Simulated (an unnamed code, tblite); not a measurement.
SiO2: GFN2-xTB, run from Python

These are simulated results from tblite 0.8.0, not measurements. The cell was built from a prototype and was relaxed with r2SCAN in plane waves (unnamed code). It may be hypothetical. It is a single sheet, repeated along a and b, with vacuum along c. All runs are without spin polarisation.

In-plane lattice: a = 2.672 Å, b = 2.672 Å, γ = 120.0°; thickness between the outer nuclei 1.81 Å. Si is surrounded by 6 O at 1.79 Å; O is surrounded by 3 Si at 1.79 Å.

tblite solves periodic systems at the zone centre alone, so the script builds a cluster of 4×4×1 conventional cells (48 atoms), which folds in a coarse mesh of k points.

The script, run.py:

```python
import json
from ase import Atoms
from ase.build import make_supercell
from ase.units import Bohr, GPa, Hartree
from tblite.interface import Calculator

atoms = Atoms(['Si', 'O', 'O'],
              cell=[[2.6723935, 0.0, 0.0], [-1.33619675, 2.31436066, 0.0], [0.0, 0.0, 27.82884019]],
              scaled_positions=[[0.0, 0.0, 0.323405501], [0.333333333, 0.666666667, 0.35584423], [0.666666667, 0.333333333, 0.290966772]],
              pbc=True)
cluster = make_supercell(atoms, [[4, 0, 0], [0, 4, 0], [0, 0, 1]])
calc = Calculator('GFN2-xTB', cluster.numbers, cluster.positions / Bohr, lattice=cluster.cell[:] / Bohr, periodic=cluster.pbc)
calc.set('temperature', 0.02 / Hartree)
calc.set('max-iter', 150)
res = calc.singlepoint()
levels = res.get('orbital-energies') * Hartree
nv = round(res.get('orbital-occupations').sum() / 2)
cells = len(cluster) // len(atoms)
out = {'energy_per_cell': res.get('energy') * Hartree / cells, 'homo': levels[nv - 1], 'lumo': levels[nv],
       'stress': (-res.get('virial') * Hartree / cluster.get_volume() / GPa).tolist(), 'charges': res.get('charges')[:len(atoms)].tolist(), 'electrons': 2 * nv / cells}
json.dump(out, open('results.json', 'w'))
for key, value in out.items():
    print(key, value)
```

Command: `python run.py`.

Output:

```
------------------------------------------------------------
  cycle        total energy    energy error   density error
------------------------------------------------------------
      1     -152.7852335622  -1.5311886E+02   7.0235435E-01
      2     -160.7635943996  -7.9783608E+00   6.0646450E-01
      3     -160.9070368953  -1.4344250E-01   4.1194796E-01
      4     -160.8003348304   1.0670206E-01   1.2133618E-01
      5     -160.1035627625   6.9677207E-01   2.2635648E-01
      6     -160.9614830570  -8.5792029E-01   1.3729363E-02
      7     -160.9650418189  -3.5587619E-03   1.0447003E-02
      8     -160.9664750365  -1.4332176E-03   9.4517724E-04
      9     -160.9664863952  -1.1358702E-05   4.4415386E-04
     10     -160.9664891247  -2.7295275E-06   3.2600892E-05
     11     -160.9664891546  -2.9891908E-08   2.3522866E-05
     12     -160.9664891567  -2.0777122E-09   6.4174580E-06
------------------------------------------------------------

energy_per_cell -273.75757958936146
homo -15.652728230988973
lumo -6.705636270591476
stress [[-4.843531202213051, -5.965463093561742e-05, 3.735313114736159e-07], [-5.965463093556148e-05, -4.843600089531254, -2.1551450915178979e-07], [3.735313115986853e-07, -2.1551450934268923e-07, -0.5659388415076927]]
charges [0.9274099765061825, -0.46370561553463774, -0.4637056155346415]
electrons 16.0
```

The cycle table is in hartree for the whole cluster, and the lines after it are in eV (the energy for one cell). The printed stress is in GPa and positive in compression, and the pressure is its mean diagonal, here averaged over the vacuum too.

GFN2-xTB gives a gap of 8.95 eV. On the same cell, plane-wave PBE (unnamed code, 12×12×1 k points and the special points) gives a gap of 6.95 eV and r2SCAN a gap of 7.91 eV; on shared hosts these took about 5.3 and 14 core-seconds on the 3-atom cell. Semilocal gaps usually lie below measured ones. xTB was fitted to molecules, so gaps, charges and pressures of solids can be far off, and the gap also depends on the size of the cluster.

xTB was fitted mostly to molecules, and a small cluster samples few k points, so gaps, pressures and kinks along a curve can be far from a solid's.
